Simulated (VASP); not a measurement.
Crystal: Ti2C.

```
Ti C
1.0
     5.06061   -0.01699   -0.01649
    -0.01699    5.00555    0.06986
    -0.02058    0.08717    6.28070
Ti C
8 4
Cartesian
  1.0308 4.0127 1.5420
  0.8391 4.1292 4.6394
  3.9631 1.0784 1.5341
  4.2163 1.1261 4.8286
  3.6052 3.5903 0.1722
  3.5278 3.6451 3.4231
  1.5068 1.4495 0.1855
  1.3601 1.5367 3.0854
  5.0085 0.2069 6.2509
  5.0093 4.8852 3.1620
  2.6146 2.5265 1.5777
  2.4760 2.6337 4.6744
```

The cell was built by a generator and needn't be a form met in nature.

* Program: VASP 6.6.1
* Task: relaxation of cell and atoms
* Functional: PBE
* Potentials or basis: VASP PAW PBE potentials, release 64 (Ti_sv, C)
* Cutoff: 520 eV
* k mesh: 5 × 5 × 4
* Occupations: gaussian, width 0.15 eV
* Spin: no spin polarisation

At the start: pressure 6.5 GPa; volume 13.26 Å³/atom.

Task: How do energy, volume and symmetry change on relaxing?

Result: Over 17 steps the energy falls by 261.0 meV/atom and the volume is 13.24 Å³/atom (-0.1 %); space group P4_2/mnm (No. 136, to 0.05 Å).

The path:
```tsv
step	energy change (eV)	largest force (eV/Å)	pressure (GPa)	volume (Å³)
1	0.0000	4.9828	6.53	159.06
2	-2.1101	1.5111	-10.48	171.65
3	-2.4348	1.2817	-9.24	168.26
4	-2.4510	1.2567	-8.63	167.62
5	-2.7619	1.2871	7.02	153.77
6	-2.8958	1.0913	0.73	158.39
7	-3.0539	0.4723	0.56	158.37
8	-3.0691	0.5440	0.63	158.37
9	-3.1111	0.2466	-0.63	159.49
10	-3.1148	0.2184	-1.21	159.95
11	-3.1247	0.1823	0.91	158.11
12	-3.1259	0.1741	0.41	158.55
13	-3.1304	0.0601	0.09	158.81
14	-3.1305	0.0580	0.07	158.83
15	-3.1312	0.0382	-0.13	158.98
16	-3.1314	0.0401	-0.22	159.05
17	-3.1319	0.0283	0.01	158.86
```

Final structure:
```yaml
crystal:
  lattice:
    - [5.03428, -0.00015, -0.00039]
    - [-0.00008, 5.02410, 0.00062]
    - [-0.00052, 0.00009, 6.28071]
  atoms:
    - { symbol: Ti, position: [0.19891, 0.80387, 0.25292] }
    - { symbol: Ti, position: [0.19824, 0.80344, 0.75256] }
    - { symbol: Ti, position: [0.80012, 0.21080, 0.25302] }
    - { symbol: Ti, position: [0.79941, 0.21027, 0.75332] }
    - { symbol: Ti, position: [0.69843, 0.71066, 0.00280] }
    - { symbol: Ti, position: [0.69873, 0.71066, 0.50326] }
    - { symbol: Ti, position: [0.29974, 0.30343, 0.00344] }
    - { symbol: Ti, position: [0.29994, 0.30362, 0.50248] }
    - { symbol: C, position: [0.99926, 0.00669, 0.00299] }
    - { symbol: C, position: [0.99914, 0.00709, 0.50288] }
    - { symbol: C, position: [0.49966, 0.50758, 0.25282] }
    - { symbol: C, position: [0.49865, 0.50646, 0.75282] }
```

The PBE cell relaxation behind this (12 atoms in its input) took 24 min on 4 MPI ranks of Intel Xeon Platinum 8559C (Emerald Rapids). Command: `mpirun -np 4 vasp_std > vasp.out`. The host was shared with other jobs.
